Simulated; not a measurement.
**Two states of GaCo$_{3}$N**

```yaml
crystal:
  lattice:
    - [3.71927, 0.00669, 0.01723]
    - [0.00669, 3.70948, -0.00188]
    - [0.01723, -0.00188, 3.72694]
  atoms:
    - { symbol: Ga, position: [0.04427, 0.99963, 0.99472] }
    - { symbol: Co, position: [0.98171, 0.53821, 0.52180] }
    - { symbol: Co, position: [0.50648, 0.00692, 0.54368] }
    - { symbol: Co, position: [0.49078, 0.48749, 0.93754] }
    - { symbol: N, position: [0.48063, 0.50494, 0.47515] }
```

The numbers come from plane-wave PAW DFT: r2SCAN, 500 eV, 5×5×5 (shifted by 0, 0.5, 0.5 steps) k points, fermi-dirac occupations (width 0.1 eV). Nothing was relaxed.

State A: Co4 up (collinear spin). State B: Co2 up, Co3 up, Co4 up (collinear spin).

Problem. Compare the two self-consistent states.

Solution. State B is lower by 40.5 meV an atom at zero smearing.

```csv
state,free energy (meV/atom),largest moment in a small sphere (μB),net moment (μB/cell),gap on mesh (eV),pressure (GPa),largest force (eV/Å)
A,40.6,1.22,0.99,metal,7.3,4.95
B,0.0,1.05,3.17,metal,9.1,5.15
```

Origin: a cell with some sites substituted, so it need not be a known compound. Caveats: semilocal functionals often miss the gap of such magnets; the k mesh is coarse if the cell is a metal; atoms or cell far from equilibrium.

Timing: of two timed runs behind this (inputs of 5 atoms), the shorter took 3.3 min of wall time and the longer 4.8 min, on one thread (processor not recorded). The program was a development build.
